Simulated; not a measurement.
# BaMn2P2: the cost of one run

Method: DFT PBE+D3(BJ), scalar-relativistic, plane waves, PAW.

2 further runs of the same task are left out: 2 that didn't finish.

### 1 The system as given

Symmetry: I4/mmm, No. 139, tetragonal system. The conventional cell has a = 4.037 Å, b = 4.037 Å, c = 13.061 Å, α = 90.00°, β = 90.00°, γ = 90.00°. Around Ba (site symmetry 4/mmm) lie 8 P at 3.41 Å and 8 Mn at 3.84 Å. Mn (site symmetry -4m2) has 4 P at 2.46 Å as nearest neighbours. P (site symmetry 4mm) is surrounded by 4 Mn at 2.46 Å and 4 Ba at 3.41 Å.

Coordinates:

```
Ba Mn P
1.0
    -2.01850    2.01850    6.53050
     2.01850   -2.01850    6.53050
     2.01850    2.01850   -6.53050
Ba Mn P
1 2 2
Direct
  0.00000 0.00000 0.00000
  0.75000 0.25000 0.50000
  0.25000 0.75000 0.50000
  0.35700 0.35700 0.00000
  0.64300 0.64300 0.00000
```

Source of the structure: the Crystallography Open Database.

(A quick probe on a coarse mesh, which set the mesh and smearing, is not shown.)

### 3 A loose first relaxation

input.yaml reads:

```yaml
crystal:
  lattice:
    - [-2.0185, 2.0185, 6.5305]
    - [2.0185, -2.0185, 6.5305]
    - [2.0185, 2.0185, -6.5305]
  atoms:
    - { symbol: Ba, position: [0.0, 0.0, 0.0] }
    - { symbol: Mn, position: [0.75, 0.25, 0.5], spin: 2.32 }
    - { symbol: Mn, position: [0.25, 0.75, 0.5], spin: 2.32 }
    - { symbol: P, position: [0.357, 0.357, 0.0], spin: -0.12 }
    - { symbol: P, position: [0.643, 0.643, 0.0], spin: -0.12 }
basis:
  ecutwfc: 420
kpoints:
  mp_grid: { grid: [8, 8, 8] }
hamiltonian:
  xc: pbe
  dispersion: d3bj
scf:
  occupations: { method: gaussian, width: 0.1 }
output:
  forces: true
  stress: true
  eigenvalues: true
  populations: true
magnetization:
  spin_polarized: true
relax:
  adjacent_minimum: "off"
  f_tol: 0.05
  max_steps: 70
  cell: { stress_tol: 0.5 }
```

The run is started by

```
dft run input.yaml --threads 2 --pin off --max-ram 5120MiB --backend cpu --events-out ev --progress --plain --runs-dir out
```

What time and memory should one allow on 2 threads of Arm Neoverse V2, shared host?

About 2 min, with a peak of 0.62 GiB.
